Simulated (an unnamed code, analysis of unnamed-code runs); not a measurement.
# N on an O site in ZnO: charge-transition level, LDA, part 2 of 3

How near does this set-up come to the measured charge-transition level? Subject: N on an O site in ZnO. Set-up: LDA, 72-site cell, LDA lattice, 420 eV, k: the single point 1/4 1/4 1/4 then 2x2x2 shifted 0.5 0.5 0.5, started with the impurity moved along one bond. The model is a cell of 72 host atoms with 1 O taken out and 1 N put in. The level is the Fermi energy at which two charge states have equal formation energy, after a correction for the images of the charge. A local or semilocal functional is the cheapest first rung.

unnamed code; LDA, 72-site cell, LDA lattice, 420 eV, k: the single point 1/4 1/4 1/4 then 2x2x2 shifted 0.5 0.5 0.5, started with the impurity moved along one bond.

So far: The structure; Relaxation, charge 0.

## 2. Relaxation, charge 0 (continued)

Level of this step: plane-wave PAW DFT, LDA; relaxation of all atoms of a defect supercell (unnamed code).

Step by step:

| step | energy less that of the first step (eV) | largest force component (eV/Å) |
| --- | --- | --- |
| 1 | 0.0000 | 1.2541 |
| 2 | -0.1923 | 0.9219 |
| 3 | -0.3377 | 0.1493 |
| 4 | -0.3492 | 0.1330 |
| 5 | -0.3568 | 0.1322 |
| 6 | -0.3591 | 0.0799 |
| 7 | -0.3617 | 0.0101 |
| 8 | -0.3617 | 0.0101 |

The atoms that moved most (Å, from the sites as typed, ahead of the random displacement, the mean shift of all atoms taken out):

| atom | dx | dy | dz | length |
| --- | --- | --- | --- | --- |
| N36 | 0.006 | -0.004 | -0.149 | 0.150 |
| Zn46 | 0.047 | -0.037 | -0.029 | 0.067 |
| Zn14 | 0.056 | -0.024 | -0.027 | 0.067 |
| Zn33 | -0.031 | 0.017 | 0.046 | 0.058 |
| Zn38 | -0.034 | 0.016 | 0.040 | 0.055 |
| O39 | 0.019 | -0.010 | 0.037 | 0.043 |
| O43 | -0.006 | 0.012 | -0.035 | 0.037 |
| O11 | -0.014 | -0.001 | -0.034 | 0.037 |

Neighbours of N36 at the end:

| atom | distance (Å) |
| --- | --- |
| Zn46 | 1.903 |
| Zn14 | 1.904 |
| Zn33 | 1.905 |
| Zn38 | 1.915 |
| O35 | 3.147 |
| O15 | 3.169 |
| O47 | 3.170 |
| O60 | 3.173 |
| Zn37 | 3.174 |
| O28 | 3.176 |
| O12 | 3.179 |
| O44 | 3.180 |
| O11 | 3.204 |
| O43 | 3.204 |
| O39 | 3.205 |
| O4 | 3.219 |

This step gave:

* free energy: -136688.1645 eV
* smearing term TS: 5.78e-4 eV
* total moment: 1 μB
* integral of the absolute spin density: 1.092 μB
* spin contamination: 0.001833

The relaxation ends 5.0 meV an atom lower than the displaced start, with a largest force component of 0.010 eV/Å.

## 3. Relaxation, charge −1

The input displaces the atoms at random before the relaxation, so that it can leave a symmetric saddle if there is one.

relax1/input.yaml

```yaml
relax:
  f_tol: 0.02
  max_steps: 80
  random_displacement: { amplitude: 0.02, seed: 770 }
crystal:
  lattice:
    - [9.56031248, 0.0, 0.0]
    - [-4.78015624, 8.27947348, 0.0]
    - [0.0, 0.0, 10.3072024]
  atoms:
    - { symbol: Zn, position: [0.111111111, 0.222222222, 0.250171757] }
    - { symbol: Zn, position: [0.222222222, 0.111111111, 0.000171757] }
    - { symbol: O, position: [0.222222222, 0.111111111, 0.189333243] }
    - { symbol: O, position: [0.111111111, 0.222222222, 0.439333243] }
    - { symbol: Zn, position: [0.111111111, 0.222222222, 0.750171757] }
    - { symbol: Zn, position: [0.222222222, 0.111111111, 0.500171757] }
    - { symbol: O, position: [0.222222222, 0.111111111, 0.689333243] }
    - { symbol: O, position: [0.111111111, 0.222222222, 0.939333243] }
    - { symbol: Zn, position: [0.111111111, 0.555555556, 0.250171757] }
    - { symbol: Zn, position: [0.222222222, 0.444444444, 0.000171757] }
    - { symbol: O, position: [0.222222222, 0.444444444, 0.189333243] }
    - { symbol: O, position: [0.111111111, 0.555555556, 0.439333243] }
    - { symbol: Zn, position: [0.111111111, 0.555555556, 0.750171757] }
    - { symbol: Zn, position: [0.222222222, 0.444444444, 0.500171757] }
    - { symbol: O, position: [0.222222222, 0.444444444, 0.689333243] }
    - { symbol: O, position: [0.111111111, 0.555555556, 0.939333243] }
    - { symbol: Zn, position: [0.111111111, 0.888888889, 0.250171757] }
    - { symbol: Zn, position: [0.222222222, 0.777777778, 0.000171757] }
    - { symbol: O, position: [0.222222222, 0.777777778, 0.189333243] }
    - { symbol: O, position: [0.111111111, 0.888888889, 0.439333243] }
    - { symbol: Zn, position: [0.111111111, 0.888888889, 0.750171757] }
    - { symbol: Zn, position: [0.222222222, 0.777777778, 0.500171757] }
    - { symbol: O, position: [0.222222222, 0.777777778, 0.689333243] }
    - { symbol: O, position: [0.111111111, 0.888888889, 0.939333243] }
    - { symbol: Zn, position: [0.444444444, 0.222222222, 0.250171757] }
    - { symbol: Zn, position: [0.555555556, 0.111111111, 0.000171757] }
    - { symbol: O, position: [0.555555556, 0.111111111, 0.189333243] }
    - { symbol: O, position: [0.444444444, 0.222222222, 0.439333243] }
    - { symbol: Zn, position: [0.444444444, 0.222222222, 0.750171757] }
    - { symbol: Zn, position: [0.555555556, 0.111111111, 0.500171757] }
    - { symbol: O, position: [0.555555556, 0.111111111, 0.689333243] }
    - { symbol: O, position: [0.444444444, 0.222222222, 0.939333243] }
    - { symbol: Zn, position: [0.444444444, 0.555555556, 0.250171757] }
    - { symbol: Zn, position: [0.555555556, 0.444444444, 0.000171757] }
    - { symbol: O, position: [0.555555556, 0.444444444, 0.189333243] }
    - { symbol: "N", position: [0.444444444, 0.555555556, 0.453886173] }
    - { symbol: Zn, position: [0.444444444, 0.555555556, 0.750171757] }
    - { symbol: Zn, position: [0.555555556, 0.444444444, 0.500171757] }
    - { symbol: O, position: [0.555555556, 0.444444444, 0.689333243] }
    - { symbol: O, position: [0.444444444, 0.555555556, 0.939333243] }
    - { symbol: Zn, position: [0.444444444, 0.888888889, 0.250171757] }
    - { symbol: Zn, position: [0.555555556, 0.777777778, 0.000171757] }
    - { symbol: O, position: [0.555555556, 0.777777778, 0.189333243] }
    - { symbol: O, position: [0.444444444, 0.888888889, 0.439333243] }
    - { symbol: Zn, position: [0.444444444, 0.888888889, 0.750171757] }
    - { symbol: Zn, position: [0.555555556, 0.777777778, 0.500171757] }
    - { symbol: O, position: [0.555555556, 0.777777778, 0.689333243] }
    - { symbol: O, position: [0.444444444, 0.888888889, 0.939333243] }
    - { symbol: Zn, position: [0.777777778, 0.222222222, 0.250171757] }
    - { symbol: Zn, position: [0.888888889, 0.111111111, 0.000171757] }
    - { symbol: O, position: [0.888888889, 0.111111111, 0.189333243] }
    - { symbol: O, position: [0.777777778, 0.222222222, 0.439333243] }
    - { symbol: Zn, position: [0.777777778, 0.222222222, 0.750171757] }
    - { symbol: Zn, position: [0.888888889, 0.111111111, 0.500171757] }
    - { symbol: O, position: [0.888888889, 0.111111111, 0.689333243] }
    - { symbol: O, position: [0.777777778, 0.222222222, 0.939333243] }
    - { symbol: Zn, position: [0.777777778, 0.555555556, 0.250171757] }
    - { symbol: Zn, position: [0.888888889, 0.444444444, 0.000171757] }
    - { symbol: O, position: [0.888888889, 0.444444444, 0.189333243] }
    - { symbol: O, position: [0.777777778, 0.555555556, 0.439333243] }
    - { symbol: Zn, position: [0.777777778, 0.555555556, 0.750171757] }
    - { symbol: Zn, position: [0.888888889, 0.444444444, 0.500171757] }
    - { symbol: O, position: [0.888888889, 0.444444444, 0.689333243] }
    - { symbol: O, position: [0.777777778, 0.555555556, 0.939333243] }
    - { symbol: Zn, position: [0.777777778, 0.888888889, 0.250171757] }
    - { symbol: Zn, position: [0.888888889, 0.777777778, 0.000171757] }
    - { symbol: O, position: [0.888888889, 0.777777778, 0.189333243] }
    - { symbol: O, position: [0.777777778, 0.888888889, 0.439333243] }
    - { symbol: Zn, position: [0.777777778, 0.888888889, 0.750171757] }
    - { symbol: Zn, position: [0.888888889, 0.777777778, 0.500171757] }
    - { symbol: O, position: [0.888888889, 0.777777778, 0.689333243] }
    - { symbol: O, position: [0.777777778, 0.888888889, 0.939333243] }
  host:
    repeats: [3, 3, 2]
    atoms:
      - { symbol: Zn, position: [0.333333333, 0.666666667, 0.500343515] }
      - { symbol: Zn, position: [0.666666667, 0.333333333, 0.000343515] }
      - { symbol: O, position: [0.666666667, 0.333333333, 0.378666485] }
      - { symbol: O, position: [0.333333333, 0.666666667, 0.878666485] }
total_charge: -1
basis:
  ecutwfc: 420
  xc_grid: 2
hamiltonian:
  xc: lda
kpoints:
  mp_grid: { grid: [1, 1, 1], shift: [0.25, 0.25, 0.25] }
scf:
  occupations: { method: fermi_dirac, width: 0.01 }
  max_iter: 120
output:
  forces: true
  charged_corrections:
    epsilon: [5.07, 5.07, 5.12]
    static_epsilon: [9.45, 9.45, 10.2]
    defect_position: [0.444444, 0.555556, 0.439333]
checkpoint:
  write: "../relax1.run"
  compress: false
  write_wavefunctions: true
  write_every: 100000
```

On the command line:

```console
dft run input.yaml --threads 4 --pin off --max-ram 14131MiB --backend cpu --events-out ev --progress --plain --runs-dir out
```

Numbers of over 12 decimals in the logs are rounded to 6 here.

Output:

```text
[...]
Crystal: 72 atoms, lattice volume = 815.860 Å³
Basis set: ecut = 420 eV, 15935 PW (Γ), exchange–correlation on 128×128×144 points (8 copies of the dense FFT grid, shifted against one another)
Bands: 396, of which v1, the nominal top of the filled ones, is band 324 counted from 1 (323 counted from 0)
Symmetry: 1 space group operations
k-points: 1
[...]
SCF iter   1: F=—  HF=-136680.877335 eV  |F-HF|=—  |Δ(HF+E_count)|=         —  Δρ=2.45e-2  dr2=3.67e0  ethr=1.77e-3  ⟨swp⟩=6.0  Hψ=1544  notcnv=0  defer=2
[...]
SCF iter   8: F=-136679.793710 eV  HF=-136679.793717 eV  |F-HF|=6.56e-6  |Δ(HF+E_count)|=   1.86e-5  Δρ=3.14e-5  dr2=7.24e-6  ethr=1.54e-9  ⟨swp⟩=4.0  Hψ=1337  notcnv=0
SCF 1 converged in 8 iterations: F = -136679.793710 eV  dr2 = 7.24e-6
[...]
--- Relaxed structure (5 steps of the walk, 5 accepted, 0 SCFs on fresh bases) ---
  F+E_penalty+E_count = -136680.40866498 eV   max|allowed force component| = 4.306e-3 eV/Å
  atoms:
    - { symbol: Zn, position: [0.112673, 0.225503, 0.251519] }
    - { symbol: Zn, position: [0.222750, 0.110987, 0.001582] }
    [... 8 atoms left out ...]
    - { symbol: O, position: [0.221430, 0.444532, 0.184692] }
    [... 2 atoms left out ...]
    - { symbol: Zn, position: [0.230231, 0.448367, 0.498516] }
    - { symbol: O, position: [0.218941, 0.443258, 0.691539] }
    [... 17 atoms left out ...]
    - { symbol: Zn, position: [0.444562, 0.556367, 0.256052] }
    [... 1 atom left out ...]
    - { symbol: O, position: [0.556049, 0.444295, 0.184674] }
    - { symbol: N, position: [0.444960, 0.555370, 0.439122] }
    [... 1 atom left out ...]
    - { symbol: Zn, position: [0.552373, 0.447887, 0.497983] }
    [... 4 atoms left out ...]
    - { symbol: O, position: [0.556085, 0.779254, 0.184504] }
    [... 2 atoms left out ...]
    - { symbol: Zn, position: [0.551728, 0.770229, 0.498293] }
    - { symbol: O, position: [0.556950, 0.781263, 0.691405] }
    [... 25 atoms left out ...]
[key lines of the parts left out:]
SCF converged after 6 iterations
Free energy (F): -136680.408665 eV
Fermi energy:    8.857047 eV
```

Elapsed: 52 s, on 4 threads of Intel Xeon Platinum 8488C (Sapphire Rapids), shared host; peak memory 2.1 GiB.

Relaxation path:

| step | energy less that of the first step (eV) | largest force component (eV/Å) |
| --- | --- | --- |
| 1 | 0.0000 | 1.9364 |
| 2 | -0.3865 | 1.2822 |
| 3 | -0.6130 | 0.1153 |
| 4 | -0.6148 | 0.0218 |
| 5 | -0.6150 | 0.0043 |

The atoms that moved most (Å, from the sites as typed, ahead of the random displacement, the mean shift of all atoms taken out):

| atom | dx | dy | dz | length |
| --- | --- | --- | --- | --- |
| N36 | 0.005 | -0.003 | -0.151 | 0.151 |
| Zn37 | -0.003 | 0.001 | -0.068 | 0.068 |
| Zn14 | 0.057 | 0.031 | -0.016 | 0.067 |
| Zn46 | -0.001 | -0.064 | -0.018 | 0.067 |
| Zn33 | -0.004 | 0.005 | 0.062 | 0.062 |
| Zn38 | -0.048 | 0.027 | -0.021 | 0.059 |
| O43 | -0.003 | 0.011 | -0.049 | 0.050 |
| O11 | -0.009 | -0.001 | -0.047 | 0.048 |

Neighbours of N36 at the end:

| atom | distance (Å) |
| --- | --- |
| Zn38 | 1.880 |
| Zn14 | 1.880 |
| Zn46 | 1.881 |
| Zn33 | 1.887 |
| Zn37 | 3.137 |
| O39 | 3.195 |
| O47 | 3.203 |
| O35 | 3.203 |
| O68 | 3.204 |
| O4 | 3.204 |
| O15 | 3.205 |
| O28 | 3.207 |
| O60 | 3.207 |
| O11 | 3.210 |
| O12 | 3.210 |
| O44 | 3.212 |

Numbers from this step:

```yaml
free_energy: -136680.4087 eV
```

The relaxation ends 8.5 meV an atom lower than the displaced start, with a largest force component of 0.0043 eV/Å.

## 4. Single point, charge 0

The relaxed structure is kept, and the final numbers are taken at the final level and k-points.

This step: plane-wave PAW DFT, LDA; single point of a defect supercell.

point0/input.yaml

```yaml
crystal:
  lattice:
    - [9.56031248, 0.0, 0.0]
    - [-4.78015624, 8.27947348, 0.0]
    - [0.0, 0.0, 10.3072024]
  atoms:
    - { symbol: Zn, position: [0.111037513, 0.223781982, 0.249853311] }
    - { symbol: Zn, position: [0.222108396, 0.110744329, 0.001203327] }
    - { symbol: O, position: [0.222177419, 0.111724609, 0.190514644] }
    - { symbol: O, position: [0.108139126, 0.218710715, 0.439188021] }
    - { symbol: Zn, position: [0.111222959, 0.221956771, 0.749838377] }
    - { symbol: Zn, position: [0.222211304, 0.110572753, 0.499658785] }
    - { symbol: O, position: [0.222313087, 0.110736091, 0.689193527] }
    - { symbol: O, position: [0.111202569, 0.221408494, 0.93886317] }
    - { symbol: Zn, position: [0.111335818, 0.555103314, 0.250360458] }
    - { symbol: Zn, position: [0.222625254, 0.444423481, -0.002083694] }
    - { symbol: O, position: [0.220881735, 0.444532728, 0.185922109] }
    - { symbol: O, position: [0.111399811, 0.552998924, 0.440101084] }
    - { symbol: Zn, position: [0.111693379, 0.555873017, 0.749394845] }
    - { symbol: Zn, position: [0.226859736, 0.441747722, 0.497419041] }
    - { symbol: O, position: [0.220922629, 0.443406053, 0.688571346] }
    - { symbol: O, position: [0.110819822, 0.555827999, 0.938615923] }
    - { symbol: Zn, position: [0.111136682, 0.889235607, 0.250516709] }
    - { symbol: Zn, position: [0.222930567, 0.777505464, 0.000654873] }
    - { symbol: O, position: [0.222375097, 0.777900711, 0.190100778] }
    - { symbol: O, position: [0.112494595, 0.887593562, 0.439902706] }
    - { symbol: Zn, position: [0.111624284, 0.888776194, 0.750447199] }
    - { symbol: Zn, position: [0.224153939, 0.776243871, 0.499303572] }
    - { symbol: O, position: [0.222625701, 0.777862558, 0.688678519] }
    - { symbol: O, position: [0.111578822, 0.888685141, 0.939830678] }
    - { symbol: Zn, position: [0.44477279, 0.224696346, 0.25097852] }
    - { symbol: Zn, position: [0.555487901, 0.110793927, 0.001104289] }
    - { symbol: O, position: [0.554823065, 0.11226927, 0.190542013] }
    - { symbol: O, position: [0.445563701, 0.223408403, 0.440517301] }
    - { symbol: Zn, position: [0.443580621, 0.221187864, 0.751735477] }
    - { symbol: Zn, position: [0.555672275, 0.110958043, 0.50073549] }
    - { symbol: O, position: [0.555789907, 0.111639265, 0.689593935] }
    - { symbol: O, position: [0.444439174, 0.222269918, 0.94088976] }
    - { symbol: Zn, position: [0.442469148, 0.557827459, 0.254531389] }
    - { symbol: Zn, position: [0.55489534, 0.445366101, -0.000363212] }
    - { symbol: O, position: [0.553917994, 0.446642246, 0.188966946] }
    - { symbol: "N", position: [0.445026658, 0.555294352, 0.439284385] }
    - { symbol: Zn, position: [0.444374305, 0.55623116, 0.747266465] }
    - { symbol: Zn, position: [0.553139788, 0.44661295, 0.503958753] }
    - { symbol: O, position: [0.557136864, 0.443377406, 0.692850299] }
    - { symbol: O, position: [0.444439778, 0.555787028, 0.936737347] }
    - { symbol: Zn, position: [0.445268704, 0.889026436, 0.250222338] }
    - { symbol: Zn, position: [0.555903649, 0.77770833, -0.002182297] }
    - { symbol: O, position: [0.555838792, 0.779416605, 0.185830192] }
    - { symbol: O, position: [0.447185681, 0.888943411, 0.439885837] }
    - { symbol: Zn, position: [0.444709881, 0.888870389, 0.749291519] }
    - { symbol: Zn, position: [0.558441688, 0.773439792, 0.497211175] }
    - { symbol: O, position: [0.557133593, 0.779558473, 0.68852274] }
    - { symbol: O, position: [0.444445326, 0.889477644, 0.938542265] }
    - { symbol: Zn, position: [0.777609969, 0.22275309, 0.250111915] }
    - { symbol: Zn, position: [0.889214209, 0.111142944, -6.1396e-05] }
    - { symbol: O, position: [0.888480602, 0.111932684, 0.189058765] }
    - { symbol: O, position: [0.777375177, 0.223135007, 0.439497136] }
    - { symbol: Zn, position: [0.777544972, 0.223089139, 0.75120633] }
    - { symbol: Zn, position: [0.888128126, 0.112282801, 0.501382476] }
    - { symbol: O, position: [0.888582116, 0.112050884, 0.690239118] }
    - { symbol: O, position: [0.777791106, 0.222677873, 0.94032049] }
    - { symbol: Zn, position: [0.775666871, 0.555655222, 0.251004166] }
    - { symbol: Zn, position: [0.889539786, 0.444875931, 0.001166147] }
    - { symbol: O, position: [0.888187479, 0.445702967, 0.190578963] }
    - { symbol: O, position: [0.776644096, 0.554741522, 0.440557874] }
    - { symbol: Zn, position: [0.779208234, 0.556977013, 0.751771685] }
    - { symbol: Zn, position: [0.889193678, 0.444697139, 0.500776545] }
    - { symbol: O, position: [0.889013621, 0.444966833, 0.689664595] }
    - { symbol: O, position: [0.778119537, 0.555878865, 0.940934881] }
    - { symbol: Zn, position: [0.776481514, 0.889314252, 0.249826847] }
    - { symbol: Zn, position: [0.889574094, 0.778261313, 0.001216727] }
    - { symbol: O, position: [0.888658034, 0.778243402, 0.190517723] }
    - { symbol: O, position: [0.781633651, 0.892297515, 0.439130763] }
    - { symbol: Zn, position: [0.778463416, 0.889341248, 0.749776514] }
    - { symbol: Zn, position: [0.889574597, 0.778127759, 0.499666672] }
    - { symbol: O, position: [0.889676244, 0.778147075, 0.689180264] }
    - { symbol: O, position: [0.778976327, 0.889161267, 0.938835865] }
  host:
    repeats: [3, 3, 2]
    atoms:
      - { symbol: Zn, position: [0.333333333, 0.666666667, 0.500343515] }
      - { symbol: Zn, position: [0.666666667, 0.333333333, 0.000343515] }
      - { symbol: O, position: [0.666666667, 0.333333333, 0.378666485] }
      - { symbol: O, position: [0.333333333, 0.666666667, 0.878666485] }
basis:
  ecutwfc: 420
  xc_grid: 2
hamiltonian:
  xc: lda
kpoints:
  mp_grid: { grid: [2, 2, 2], shift: [0.5, 0.5, 0.5] }
magnetization:
  spin_polarized: true
  initial_magnetization: 1
  spin_locking: { lock_magnetization: hard }
scf:
  occupations: { method: fermi_dirac, width: 0.01 }
  max_iter: 120
output:
  forces: true
  charged_corrections:
    epsilon: [5.07, 5.07, 5.12]
    static_epsilon: [9.45, 9.45, 10.2]
    defect_position: [0.444444, 0.555556, 0.439333]
  eigenvalues: true
checkpoint:
  write: "../point0.run"
  compress: false
  write_wavefunctions: true
  write_every: 100000
```

Output:

```text
[...]
Crystal: 72 atoms, lattice volume = 815.860 Å³
Basis set: ecut = 420 eV, 15935 PW (Γ), exchange–correlation on 128×128×144 points (8 copies of the dense FFT grid, shifted against one another)
Bands: 396, of which v1, the nominal top of the filled ones, is band 324 counted from 1 (323 counted from 0)
Symmetry: 1 space group operations
[...]
k-points: 4 of 8 (time reversal used)
[...]
Starting moments: Σ|m| = 1 μB on 72 of 72 sites
[...]
SCF iter   1: F=—  HF=-136706.623795 eV  |F-HF|=—  |Δ(HF+E_count)|=         —  Δρ=5.21e-2 (↑5.05e-2 ↓5.21e-2)  dr2=5.85e1  dr2_m=1.50e-2  M=1.000 μB ∫|m|=1.027 μB  β_m=0.30  ethr=3.10e-3  ⟨swp⟩=6.0  Hψ=11690  notcnv=0  defer=8
[...]
--- Forces (eV/Å), atoms counted from 1 ---
  atom   1  Zn     0.01543888     0.00011459    -0.06667279
  atom   2  Zn     0.01042705     0.00771473     0.00169863
  [... 9 atoms left out ...]
  atom  12  O     -0.03874242    -0.02232295    -0.01781707
  [... 1 atom left out ...]
  atom  14  Zn    -0.08817132     0.17672717     0.09131212
  atom  15  O     -0.00582968    -0.03193645    -0.00455303
  [... 17 atoms left out ...]
  atom  33  Zn     0.02599471    -0.01565268     0.07289401
  [... 1 atom left out ...]
  atom  35  O      0.06507885    -0.05221366    -0.11872172
  atom  36  N      0.09270822    -0.05620606    -0.03196863
  atom  37  Zn     0.03136656    -0.02473249    -0.01359789
  atom  38  Zn    -0.07900131     0.06287232    -0.17569782
  [... 7 atoms left out ...]
  atom  46  Zn    -0.19115789    -0.01045152     0.09696326
  atom  47  O      0.01407892     0.02647461    -0.01259679
  [... 25 atoms left out ...]
  max |Σ_I F_I| component: 9.60e-6 eV/Å
--- Band table (eV; the first three rows and the last of 8) ---
[...]
[... further k-points left out ...]
[key lines of the parts left out:]
SCF converged after 16 iterations
Magnetization: 1.0000 μB (324.0000 up, 323.0000 down)
Free energy (F): -136687.536019 eV
Fermi energy:    7.666640 (↑ 8.387076, ↓ 7.666640) eV
```

It took 2.6 min on 4 threads; peak memory 6.2 GiB; 10 min of CPU time.

This step gave:

| Property | Result |
| --- | --- |
| free energy | -136687.5360 eV |
| smearing term TS | 0.005016 eV |
| total moment | 1 μB |
| integral of the absolute spin density | 1.086 μB |
| spin contamination | 0.001996 |

(Continued in part 3 of 3.)

[Logs are printed without paths, hosts, clocks, repeated set-up lines and the standing remarks that a program may print on its own settings, such as how far it seeks lower states.]

[Hosts, paths, dates, database ids (printed as entryN), source tags and the programs' standing remarks are cut or masked in the printed files.]

[For some hosts the program warned that the k-mesh of the response run may be too coarse for force constants and the static dielectric constant; such warnings are not shown here.]
